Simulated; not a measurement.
# LuAs (WC type): equation of state

The task here is to estimate one member of a computed series from the others.

Method: DFT PBE, scalar-relativistic, plane waves, PAW.

1 further run of the same task is left out (it didn't finish). Runs told in other sessions of the task aren't counted.

### Starting point

The structure is hexagonal, space group P-6m2 (No. 187). The conventional cell has a = 3.936 Å, b = 3.936 Å, c = 3.585 Å, α = 90.00°, β = 90.00°, γ = 120.00°. Around Lu (site symmetry -6m2) lie 6 As at 2.89 Å. As (site symmetry -6m2) has 6 Lu at 2.89 Å in its first shell of neighbours.

Coordinates:

```cif
data_structure
_symmetry_space_group_name_H-M 'P-6m2'
_symmetry_Int_Tables_number 187
_cell_length_a 3.9357
_cell_length_b 3.9357
_cell_length_c 3.5853
_cell_angle_alpha 90.000
_cell_angle_beta 90.000
_cell_angle_gamma 120.000
_cell_volume 48.09
loop_
_atom_site_label
_atom_site_type_symbol
_atom_site_symmetry_multiplicity
_atom_site_Wyckoff_symbol
_atom_site_fract_x
_atom_site_fract_y
_atom_site_fract_z
_atom_site_occupancy
Lu1 Lu 1 a 0.00000 0.00000 0.00000 1
As1 As 1 f 0.66667 0.33333 0.50000 1
```

This cell comes from an earlier session at PBE: 24.047 Å³/atom at 0.00 GPa, on a 10×10×10 mesh.

Volume factors to run: 0.980, 1.020, 0.960, 1.040, 1.070, 1.100, 0.945.

Set-up of the first run:

input.yaml

```yaml
crystal:
  lattice:
    - [3.9092418092, 0.0, 0.0]
    - [-1.9546209046, 3.3855027163, 0.0]
    - [0.0, 0.0, 3.5612506482]
  atoms:
    - { symbol: Lu, position: [0.0, 0.0, 0.0] }
    - { symbol: As, position: [0.6666666667, 0.3333333333, 0.5] }
basis:
  ecutwfc: 420
  ecutrho_ratio: 4
kpoints:
  mp_grid: { grid: [10, 10, 10] }
hamiltonian:
  xc: pbe
scf:
  occupations: { method: gaussian, width: 0.05 }
output:
  forces: true
  stress: true
  eigenvalues: true
relax:
  f_tol: 0.01
  max_steps: 40
  cell: { stress_tol: 0.1, fix: [volume] }
```

Started as:

```
$ dft run input.yaml --threads 2 --pin off --max-ram 2662MiB --backend cpu --events-out ev --progress --plain --runs-dir out
```

Steps of the session up to this table: Scaling the volume by 0.980; At 1.020 of the relaxed volume; Volume × 0.960; Scaling the volume by 1.040; Volume × 1.070; Volume × 1.100; Scaling the volume by 0.945.

One table of the session follows, with a row left open; its other results are not shown here.

It belongs to the step «Energy and pressure against volume». 

```
volume (Å³/atom)  energy (meV/atom)  pressure (GPa)
          22.724              18.29            4.63
          23.085               9.45            3.24
          23.566               2.30            1.55
          24.047               0.00            0.00
          24.528                  ?               ?
          25.009               8.23           -2.65
          25.730              24.06           -4.33
          26.452              46.87           -5.76
```

**Question.** Estimate the row for volume (Å³/atom) = 24.528.

Worked estimate for «energy (meV/atom)». A straight line through the neighbours (24.047, 0.00) and (25.009, 8.23) gives 0.00 + (8.23 − 0.00) × (24.528 − 24.047) / (25.009 − 24.047) = 4.11; a parabola fitted to 4 rows on both sides gives 2.19.

**Answer.** energy (meV/atom): 2.11; pressure (GPa): -1.39. In «energy (meV/atom)» the line misses by +2.00 and the parabola by +0.08.

Wall time of the runs with 2 atoms in the input, where recorded: PBE fixed-volume relaxation (7 runs), 20 to 26 s each; PBE single point, 25 s. They ran on 2 threads of Arm Neoverse V2. The times give a sense of scale, and aren't a controlled comparison. The hosts were shared, so the times are rough. The program was a development build.
